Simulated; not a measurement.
## Structure relaxation of BaC₆

Level of theory: DFT PBE, scalar-relativistic, plane waves, PAW. Cutoff 420 eV, Γ-centred k mesh, Gaussian smearing, no spin polarisation in the final step.

The start is a random cell of BaC₆ with space group Fm-3m (No. 225), drawn with lower limits on the distances.

```
Ba C
1.0
     0.00000    3.74626    3.74626
     3.74626    0.00000    3.74626
     3.74626    3.74626    0.00000
Ba C
1 6
Direct
  0.50000 0.50000 0.50000
  0.83333 0.16667 0.16667
  0.16667 0.83333 0.83333
  0.16667 0.83333 0.16667
  0.83333 0.16667 0.83333
  0.16667 0.16667 0.83333
  0.83333 0.83333 0.16667
```

Cell and atoms relax at zero pressure; the relaxation can't lower the symmetry of the start. After a coarse first stage the cell is made exact in the group found at 0.06 Å.

Formation energies are uncorrected and refer to the elements' standard structures at the same level.

Q: Which crystal results?

A: It keeps Fm-3m (No. 225). Conventional cell: a = 8.321 Å. Ba has 6 C at 3.03 Å; C has 4 C at 1.60 Å.

Space group Fm-3m (No. 225). a = 8.321 Å, b = 8.321 Å, c = 8.321 Å, α = 90.00°, β = 90.00°, γ = 90.00°
```
atom site symmetry x y z
  Ba    4b m-3m  0.5000  0.0000  0.0000
   C   24e      4m.m  0.1362  0.0000  0.0000
```

Q: What are its volume, energy, density and gap?

A: The volume per atom is 20.58 Å³, the density is 2.41 g/cm³ and the energy over the elements is 1.501 eV/atom. The gap on the 6×6×6 mesh is 3.04 eV.

The final run used a 6×6×6 mesh on its 7-atom cell and 0.02 eV smearing. A structure relaxed within its symmetry needn't be a true minimum.

Cost: 2 runs of about 0.81 core-minutes in all, on Arm Neoverse V1 (shared hosts).